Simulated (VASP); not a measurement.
Runs of VASP 6.6.1 on CuPt. Symmetry: P4/nmm, No. 129, tetragonal system. The conventional cell has a = 2.773 Å, b = 2.773 Å, c = 7.196 Å, α = 90.00°, β = 90.00°, γ = 90.00°. Cu (site symmetry 4mm) is surrounded by 8 Cu at 2.52 to 2.77 Å and 4 Pt at 2.65 Å. Around Pt (site symmetry 4mm) lie 4 Cu at 2.65 Å and 8 Pt at 2.77 to 2.84 Å. The cell was built by a generator and needn't be a form met in nature.

```csv
level,gap on the mesh (eV),pressure (GPa),relaxed volume (Å³/atom)
RPBE,none,0.0,14.20
BLYP,none,0.0,(a)
PBEsol,none,0.0,(c)
rev-vdW-DF2,none,0.0,(b)
PW91,none,0.0,13.94
AM05,none,0.0,13.17
revPBE,none,0.0,14.10
vdW-DF-cx,none,0.0,13.37
```

Alike in all rows: task relaxation of cell and atoms; potentials or basis VASP PAW PBE potentials, release 64 (Cu, Pt); no spin polarisation; cell relaxed; k mesh 7 × 7 × 3; cutoff (eV) 600; smearing fermi-dirac 0.05 eV.

Problem. Estimate the missing entries.

Solution. (a) 14.77; (b) 13.60; (c) 13.24.

Caveats: the PAW data sets were made with another functional, which shifts forces and pressure a little.

A k mesh can miss the band edges, and the runs leave out spin-orbit coupling on Pt.

A gap of «none» marks a metal or a gap under the smearing width.

Runs at the PBE level aren't shown here.

Time and hardware: 8 timed runs behind this (inputs of 4 atoms) took 2.9 to 16 min of wall time each (median 5.7 min), on one MPI rank of AMD EPYC 9R45 (Zen 5). For example: PW91 cell relaxation, 2.9 min; revPBE cell relaxation, 4.7 min; BLYP cell relaxation, 11 min; rev-vdW-DF2 cell relaxation, 16 min. This isn't a like-for-like benchmark. The hosts were shared, so the times are rough.
